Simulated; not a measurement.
# Structures of Cs3Sn: which is lowest?

Plane-wave DFT with scalar-relativistic PAW potentials, cutoff 420 eV, Γ-centred meshes chosen by cell and gap, Gaussian smearing with energies taken to zero width. Every cell was relaxed (cell and atoms) in a run of its own, within the symmetry of its start. Functional: PBE.

Relaxed structures (starts from databases or built by putting these elements on another compound's sites):
A. Pm-3m, 4 atoms in the computed cell, a = 6.215 Å; sites (symmetry × multiplicity) Cs 4/mm.m × 3, Sn m-3m × 1; start: built
B. Pm-3n, 8 atoms in the computed cell, a = 7.762 Å; sites (symmetry × multiplicity) Cs -4m.2 × 6, Sn m-3. × 2; start: built

Task: Rank them by energy. Could pressure change the order?

Result:
```tsv
structure	group	E − E(lowest) (meV/atom)	V (Å³/atom)	gap on mesh (eV)
B	Pm-3n	0.0	58.46	0.00
A	Pm-3m	66	60.02	0.00
```

B is lowest, 66 meV/atom under A. The lowest is also the densest of these, so pressure wouldn't bring one of the others in at first order. Other structures may lie lower than all of these, and vibrations aren't counted.

Spin-orbit coupling is left out, which matters for the bands of heavy elements.

Time and hardware: of two timed runs behind this (PBE cell relaxation; inputs of 4 to 8 atoms), the shorter needed 71 s of wall time and the longer 1.7 min, on one thread of Arm Neoverse V1. Launch command: `dft run input.yaml --threads 1 --pin off --max-ram 2560MiB --backend cpu --events-out ev --progress --plain --runs-dir out`. The hosts were shared, and the program was a development build.
